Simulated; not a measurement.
This is a relaxation of cell and atoms with a plane-wave code on an ordered 6-atom cell of In₃SbN₂ on the zincblende lattice (P3m1); the level of theory is PBE. The start is a rough guess from atomic radii.

```yaml
crystal:
  lattice:
    - [3.7117390238, 0.0, 0.0]
    - [-1.8558695119, 3.2144602868, 0.0]
    - [0.0, 0.0, 9.0918666667]
  atoms:
    - { symbol: "N", position: [0.0, 0.0, 0.0] }
    - { symbol: "N", position: [0.3333333333, 0.6666666667, 0.3333333333] }
    - { symbol: Sb, position: [0.6666666667, 0.3333333333, 0.6666666667] }
    - { symbol: In, position: [0.3333333333, 0.6666666667, 0.0833333333] }
    - { symbol: In, position: [0.6666666667, 0.3333333333, 0.4166666667] }
    - { symbol: In, position: [0.0, 0.0, 0.75] }
kpoints:
  mp_grid: { grid: [12, 12, 4] }
hamiltonian:
  xc: pbe
scf:
  occupations: { method: fermi_dirac, width: 0.02 }
relax:
  f_tol: 0.005
  cell: {}
output:
  write_density: true
  write_potential: true
  elf: true
  volumetric_format: npy
```

Of the 27 recorded frames of the trajectory, 22 are shown, each with positions in Å and forces in eV/Å. Some frames, the last among them, repeat a geometry solved again on a basis re-selected at its cell; pressure is positive in compression.

Step 1: energy 0.0 meV/atom from step 1, largest force component 9.057 eV/Å, pressure +36.31 GPa
```xyz
6
Lattice="3.7117 0.0000 0.0000 -1.8559 3.2145 0.0000 0.0000 0.0000 9.0919" Properties=species:S:1:pos:R:3:forces:R:3 pbc="T T T"
N     0.0000    0.0000    0.0000    0.0000    0.0000    0.2245
N     0.0000    2.1430    3.0306    0.0000    0.0000   -0.4722
Sb    1.8559    1.0715    6.0612    0.0000    0.0000    0.2241
In    0.0000    2.1430    0.7577    0.0000    0.0000    0.1331
In    1.8559    1.0715    3.7883    0.0000    0.0000   -9.0571
In    0.0000    0.0000    6.8189    0.0000    0.0000    8.9476
```

Step 2: energy -654.7 meV/atom from step 1, largest force component 5.140 eV/Å, pressure +16.17 GPa
```xyz
6
Lattice="3.8140 0.0000 0.0000 -1.9070 3.3030 0.0000 0.0000 0.0000 9.2884" Properties=species:S:1:pos:R:3:forces:R:3 pbc="T T T"
N     0.0000    0.0000    0.0400    0.0000    0.0000    0.8340
N     0.0000    2.2020    3.0671    0.0000    0.0000   -0.8777
Sb    1.9070    1.1010    6.1771    0.0000    0.0000   -2.0038
In    0.0000    2.2020    0.7748    0.0000    0.0000    0.1695
In    1.9070    1.1010    3.6745    0.0000    0.0000   -3.2614
In    0.0000    0.0000    7.1655    0.0000    0.0000    5.1396
```

Step 3: energy -932.5 meV/atom from step 1, largest force component 1.956 eV/Å, pressure +7.04 GPa
```xyz
6
Lattice="3.8372 0.0000 0.0000 -1.9186 3.3232 0.0000 0.0000 0.0000 9.5504" Properties=species:S:1:pos:R:3:forces:R:3 pbc="T T T"
N     0.0000    0.0000    0.1161    0.0000    0.0000    1.0601
N     0.0000    2.2154    3.0863    0.0000    0.0000   -0.7835
Sb    1.9186    1.1077    6.2602    0.0000    0.0000   -0.7664
In    0.0000    2.2154    0.8156    0.0000    0.0000    0.2174
In    1.9186    1.1077    3.6380    0.0000    0.0000   -1.6837
In    0.0000    0.0000    7.5721    0.0000    0.0000    1.9560
```

Step 4: energy -1048.6 meV/atom from step 1, largest force component 0.753 eV/Å, pressure +2.47 GPa
```xyz
6
Lattice="3.7947 0.0000 0.0000 -1.8974 3.2863 0.0000 0.0000 0.0000 9.9567" Properties=species:S:1:pos:R:3:forces:R:3 pbc="T T T"
N     0.0000    0.0000    0.2340    0.0000    0.0000    0.7532
N     0.0000    2.1909    3.1014    0.0000    0.0000   -0.2329
Sb    1.8974    1.0954    6.4197    0.0000    0.0000    0.5024
In    0.0000    2.1909    0.8977    0.0000    0.0000   -0.0669
In    1.8974    1.0954    3.6403    0.0000    0.0000   -0.5262
In    0.0000    0.0000    8.1096    0.0000    0.0000   -0.4295
```

Step 5: energy -1062.2 meV/atom from step 1, largest force component 0.301 eV/Å, pressure +0.75 GPa
```xyz
6
Lattice="3.7859 0.0000 0.0000 -1.8930 3.2787 0.0000 0.0000 0.0000 10.1594" Properties=species:S:1:pos:R:3:forces:R:3 pbc="T T T"
N     0.0000    0.0000    0.2717    0.0000    0.0000    0.2627
N     0.0000    2.1858    3.1192    0.0000    0.0000    0.0213
Sb    1.8930    1.0929    6.5515    0.0000    0.0000    0.2987
In    0.0000    2.1858    0.9249    0.0000    0.0000   -0.1624
In    1.8930    1.0929    3.6856    0.0000    0.0000   -0.3006
In    0.0000    0.0000    8.3058    0.0000    0.0000   -0.1200
```

Step 6: energy -1064.1 meV/atom from step 1, largest force component 0.443 eV/Å, pressure +0.23 GPa
```xyz
6
Lattice="3.7341 0.0000 0.0000 -1.8671 3.2339 0.0000 0.0000 0.0000 10.5010" Properties=species:S:1:pos:R:3:forces:R:3 pbc="T T T"
N     0.0000    0.0000    0.3043    0.0000    0.0000    0.0182
N     0.0000    2.1559    3.1663    0.0000    0.0000   -0.0176
Sb    1.8671    1.0780    6.8293    0.0000    0.0000   -0.4428
In    0.0000    2.1559    0.9427    0.0000    0.0000    0.0279
In    1.8671    1.0780    3.7398    0.0000    0.0000    0.1820
In    0.0000    0.0000    8.6450    0.0000    0.0000    0.2324
```

Step 7: energy -1066.9 meV/atom from step 1, largest force component 0.042 eV/Å, pressure -0.39 GPa
```xyz
6
Lattice="3.7590 0.0000 0.0000 -1.8795 3.2554 0.0000 0.0000 0.0000 10.4053" Properties=species:S:1:pos:R:3:forces:R:3 pbc="T T T"
N     0.0000    0.0000    0.3112    0.0000    0.0000    0.0203
N     0.0000    2.1703    3.1529    0.0000    0.0000    0.0025
Sb    1.8795    1.0851    6.7242    0.0000    0.0000   -0.0422
In    0.0000    2.1703    0.9378    0.0000    0.0000    0.0275
In    1.8795    1.0851    3.7244    0.0000    0.0000    0.0167
In    0.0000    0.0000    8.5615    0.0000    0.0000   -0.0249
```

Step 8: energy -1067.4 meV/atom from step 1, largest force component 0.069 eV/Å, pressure +0.19 GPa
```xyz
6
Lattice="3.7437 0.0000 0.0000 -1.8718 3.2421 0.0000 0.0000 0.0000 10.3992" Properties=species:S:1:pos:R:3:forces:R:3 pbc="T T T"
N     0.0000    0.0000    0.3093    0.0000    0.0000    0.0041
N     0.0000    2.1614    3.1517    0.0000    0.0000    0.0333
Sb    1.8718    1.0807    6.7103    0.0000    0.0000   -0.0638
In    0.0000    2.1614    0.9438    0.0000    0.0000   -0.0300
In    1.8718    1.0807    3.7321    0.0000    0.0000   -0.0122
In    0.0000    0.0000    8.5509    0.0000    0.0000    0.0687
```

Step 9: energy -1067.5 meV/atom from step 1, largest force component 0.018 eV/Å, pressure -0.11 GPa
```xyz
6
Lattice="3.7415 0.0000 0.0000 -1.8707 3.2402 0.0000 0.0000 0.0000 10.4329" Properties=species:S:1:pos:R:3:forces:R:3 pbc="T T T"
N     0.0000    0.0000    0.3152    0.0000    0.0000   -0.0003
N     0.0000    2.1601    3.1611    0.0000    0.0000   -0.0083
Sb    1.8707    1.0801    6.7229    0.0000    0.0000   -0.0185
In    0.0000    2.1601    0.9483    0.0000    0.0000    0.0013
In    1.8707    1.0801    3.7387    0.0000    0.0000    0.0100
In    0.0000    0.0000    8.5878    0.0000    0.0000    0.0158
```

Step 10: energy -1067.8 meV/atom from step 1, largest force component 0.006 eV/Å, pressure -0.07 GPa
```xyz
6
Lattice="3.7275 0.0000 0.0000 -1.8638 3.2281 0.0000 0.0000 0.0000 10.4782" Properties=species:S:1:pos:R:3:forces:R:3 pbc="T T T"
N     0.0000    0.0000    0.3194    0.0000    0.0000    0.0015
N     0.0000    2.1521    3.1687    0.0000    0.0000   -0.0024
Sb    1.8638    1.0760    6.7388    0.0000    0.0000   -0.0005
In    0.0000    2.1521    0.9571    0.0000    0.0000    0.0035
In    1.8638    1.0760    3.7571    0.0000    0.0000    0.0043
In    0.0000    0.0000    8.6348    0.0000    0.0000   -0.0064
```

Step 11: energy -1067.8 meV/atom from step 1, largest force component 0.002 eV/Å, pressure +0.01 GPa
```xyz
6
Lattice="3.7250 0.0000 0.0000 -1.8625 3.2259 0.0000 0.0000 0.0000 10.4797" Properties=species:S:1:pos:R:3:forces:R:3 pbc="T T T"
N     0.0000    0.0000    0.3195    0.0000    0.0000    0.0009
N     0.0000    2.1506    3.1690    0.0000    0.0000   -0.0004
Sb    1.8625    1.0753    6.7377    0.0000    0.0000   -0.0018
In    0.0000    2.1506    0.9581    0.0000    0.0000    0.0001
In    1.8625    1.0753    3.7589    0.0000    0.0000    0.0006
In    0.0000    0.0000    8.6361    0.0000    0.0000    0.0006
```

Step 17 (rejected): energy -1148.4 meV/atom from step 1, largest force component 0.702 eV/Å, pressure -0.25 GPa
```xyz
6
Lattice="3.5307 0.0000 0.0000 -1.7654 3.0577 0.0000 0.0000 0.0000 11.8821" Properties=species:S:1:pos:R:3:forces:R:3 pbc="T T T"
N     0.0000    0.0000    0.5341    0.0000    0.0000    0.0336
N     0.0000    2.0385    3.4453    0.0000    0.0000    0.1053
Sb    1.7654    1.0192    7.0235    0.0000    0.0000    0.6815
In    0.0000    2.0385    1.2851    0.0000    0.0000   -0.1144
In    1.7654    1.0192    4.2443    0.0000    0.0000   -0.7015
In    0.0000    0.0000   10.2025    0.0000    0.0000   -0.0044
```

Step 18: energy -1157.4 meV/atom from step 1, largest force component 0.058 eV/Å, pressure +0.05 GPa
```xyz
6
Lattice="3.4977 0.0000 0.0000 -1.7489 3.0291 0.0000 0.0000 0.0000 11.9873" Properties=species:S:1:pos:R:3:forces:R:3 pbc="T T T"
N     0.0000    0.0000    0.5269    0.0000    0.0000    0.0115
N     0.0000    2.0194    3.4502    0.0000    0.0000    0.0583
Sb    1.7489    1.0097    7.1635    0.0000    0.0000   -0.0082
In    0.0000    2.0194    1.2817    0.0000    0.0000   -0.0176
In    1.7489    1.0097    4.2503    0.0000    0.0000    0.0088
In    0.0000    0.0000   10.2988    0.0000    0.0000   -0.0527
```

Step 19: energy -1157.5 meV/atom from step 1, largest force component 0.018 eV/Å, pressure +0.04 GPa
```xyz
6
Lattice="3.5004 0.0000 0.0000 -1.7502 3.0314 0.0000 0.0000 0.0000 11.9468" Properties=species:S:1:pos:R:3:forces:R:3 pbc="T T T"
N     0.0000    0.0000    0.5209    0.0000    0.0000   -0.0017
N     0.0000    2.0209    3.4468    0.0000    0.0000    0.0180
Sb    1.7502    1.0105    7.1516    0.0000    0.0000   -0.0012
In    0.0000    2.0209    1.2742    0.0000    0.0000   -0.0179
In    1.7502    1.0105    4.2405    0.0000    0.0000    0.0059
In    0.0000    0.0000   10.2463    0.0000    0.0000   -0.0030
```

Step 20: energy -1157.5 meV/atom from step 1, largest force component 0.005 eV/Å, pressure -0.01 GPa
```xyz
6
Lattice="3.5002 0.0000 0.0000 -1.7501 3.0313 0.0000 0.0000 0.0000 11.9535" Properties=species:S:1:pos:R:3:forces:R:3 pbc="T T T"
N     0.0000    0.0000    0.5208    0.0000    0.0000   -0.0014
N     0.0000    2.0209    3.4498    0.0000    0.0000   -0.0016
Sb    1.7501    1.0104    7.1547    0.0000    0.0000    0.0012
In    0.0000    2.0209    1.2743    0.0000    0.0000    0.0054
In    1.7501    1.0104    4.2437    0.0000    0.0000   -0.0031
In    0.0000    0.0000   10.2521    0.0000    0.0000   -0.0005
```

Step 21: energy -1157.5 meV/atom from step 1, largest force component 0.001 eV/Å, pressure 0.00 GPa
```xyz
6
Lattice="3.5002 0.0000 0.0000 -1.7501 3.0313 0.0000 0.0000 0.0000 11.9514" Properties=species:S:1:pos:R:3:forces:R:3 pbc="T T T"
N     0.0000    0.0000    0.5204    0.0000    0.0000    0.0012
N     0.0000    2.0209    3.4493    0.0000    0.0000   -0.0005
Sb    1.7501    1.0104    7.1540    0.0000    0.0000   -0.0001
In    0.0000    2.0209    1.2742    0.0000    0.0000   -0.0012
In    1.7501    1.0104    4.2429    0.0000    0.0000    0.0009
In    0.0000    0.0000   10.2498    0.0000    0.0000   -0.0003
```

Step 22: energy -1163.4 meV/atom from step 1, largest force component 0.008 eV/Å, pressure +0.31 GPa
```xyz
6
Lattice="3.5002 0.0000 0.0000 -1.7501 3.0313 0.0000 0.0000 0.0000 11.9514" Properties=species:S:1:pos:R:3:forces:R:3 pbc="T T T"
N     0.0000    0.0000    0.5204    0.0000    0.0000    0.0026
N     0.0000    2.0209    3.4493    0.0000    0.0000    0.0028
Sb    1.7501    1.0104    7.1540    0.0000    0.0000    0.0023
In    0.0000    2.0209    1.2742    0.0000    0.0000   -0.0083
In    1.7501    1.0104    4.2429    0.0000    0.0000   -0.0059
In    0.0000    0.0000   10.2498    0.0000    0.0000    0.0064
```

Step 23: energy -1164.2 meV/atom from step 1, largest force component 0.057 eV/Å, pressure +0.11 GPa
```xyz
6
Lattice="3.4942 0.0000 0.0000 -1.7471 3.0261 0.0000 0.0000 0.0000 12.0921" Properties=species:S:1:pos:R:3:forces:R:3 pbc="T T T"
N     0.0000    0.0000    0.5390    0.0000    0.0000   -0.0014
N     0.0000    2.0174    3.4801    0.0000    0.0000    0.0086
Sb    1.7471    1.0087    7.1969    0.0000    0.0000   -0.0065
In    0.0000    2.0174    1.3051    0.0000    0.0000   -0.0566
In    1.7471    1.0087    4.2817    0.0000    0.0000    0.0068
In    0.0000    0.0000   10.4044    0.0000    0.0000    0.0491
```

Step 24: energy -1164.3 meV/atom from step 1, largest force component 0.012 eV/Å, pressure -0.02 GPa
```xyz
6
Lattice="3.4938 0.0000 0.0000 -1.7469 3.0257 0.0000 0.0000 0.0000 12.2012" Properties=species:S:1:pos:R:3:forces:R:3 pbc="T T T"
N     0.0000    0.0000    0.5593    0.0000    0.0000    0.0009
N     0.0000    2.0171    3.5010    0.0000    0.0000    0.0057
Sb    1.7469    1.0086    7.2220    0.0000    0.0000   -0.0043
In    0.0000    2.0171    1.3250    0.0000    0.0000   -0.0117
In    1.7469    1.0086    4.3073    0.0000    0.0000   -0.0010
In    0.0000    0.0000   10.5380    0.0000    0.0000    0.0106
```

Step 25: energy -1164.2 meV/atom from step 1, largest force component 0.036 eV/Å, pressure +0.04 GPa
```xyz
6
Lattice="3.4893 0.0000 0.0000 -1.7446 3.0218 0.0000 0.0000 0.0000 12.2760" Properties=species:S:1:pos:R:3:forces:R:3 pbc="T T T"
N     0.0000    0.0000    0.5715    0.0000    0.0000   -0.0012
N     0.0000    2.0145    3.5180    0.0000    0.0000   -0.0364
Sb    1.7446    1.0073    7.2393    0.0000    0.0000    0.0063
In    0.0000    2.0145    1.3392    0.0000    0.0000    0.0297
In    1.7446    1.0073    4.3259    0.0000    0.0000    0.0142
In    0.0000    0.0000   10.6270    0.0000    0.0000   -0.0126
```

Step 26: energy -1164.3 meV/atom from step 1, largest force component 0.003 eV/Å, pressure 0.00 GPa
```xyz
6
Lattice="3.4911 0.0000 0.0000 -1.7456 3.0234 0.0000 0.0000 0.0000 12.2490" Properties=species:S:1:pos:R:3:forces:R:3 pbc="T T T"
N     0.0000    0.0000    0.5670    0.0000    0.0000   -0.0007
N     0.0000    2.0156    3.5108    0.0000    0.0000    0.0000
Sb    1.7456    1.0078    7.2331    0.0000    0.0000    0.0031
In    0.0000    2.0156    1.3347    0.0000    0.0000   -0.0005
In    1.7456    1.0078    4.3198    0.0000    0.0000   -0.0018
In    0.0000    0.0000   10.5949    0.0000    0.0000   -0.0001
```

Step 27: energy -1164.9 meV/atom from step 1, largest force component 0.003 eV/Å, pressure 0.00 GPa
```xyz
6
Lattice="3.4911 0.0000 0.0000 -1.7456 3.0234 0.0000 0.0000 0.0000 12.2490" Properties=species:S:1:pos:R:3:forces:R:3 pbc="T T T"
N     0.0000    0.0000    0.5670    0.0000    0.0000   -0.0011
N     0.0000    2.0156    3.5108    0.0000    0.0000    0.0008
Sb    1.7456    1.0078    7.2331    0.0000    0.0000    0.0028
In    0.0000    2.0156    1.3347    0.0000    0.0000   -0.0006
In    1.7456    1.0078    4.3198    0.0000    0.0000   -0.0022
In    0.0000    0.0000   10.5949    0.0000    0.0000    0.0004
```

The walk took 24 steps, besides SCFs solved again on a fresh basis, and changed the volume by +19.2 %. The last SCF, on a fresh basis, lies 1165 meV an atom below the first. Final cell: space group P3m1 (No. 156), trigonal; a = 3.491 Å, c = 12.249 Å in the conventional setting, 21.55 Å³ an atom. N is surrounded by 4 In at 2.16–2.22 Å; N is surrounded by 4 In at 2.17–2.18 Å; Sb is surrounded by 1 In at 2.91 Å; In is surrounded by 4 N at 2.16–2.18 Å; In is surrounded by 3 N at 2.17 Å and 1 Sb at 2.91 Å; In is surrounded by 1 N at 2.22 Å.

Run as `dft run input.yaml --threads 4 --pin off --max-ram 6451MiB --backend cpu --events-out ev --progress --plain --runs-dir out`.

Question: What wall time did it need on 4 threads of Arm Neoverse V2 (shared host), load about 0.4 per core, and how much host memory at the peak?

Answer: About 3.3 min, with a peak of 0.62 GiB.

Computed, not measured; no magnetism was allowed, and whether the structure is a known phase isn't checked.
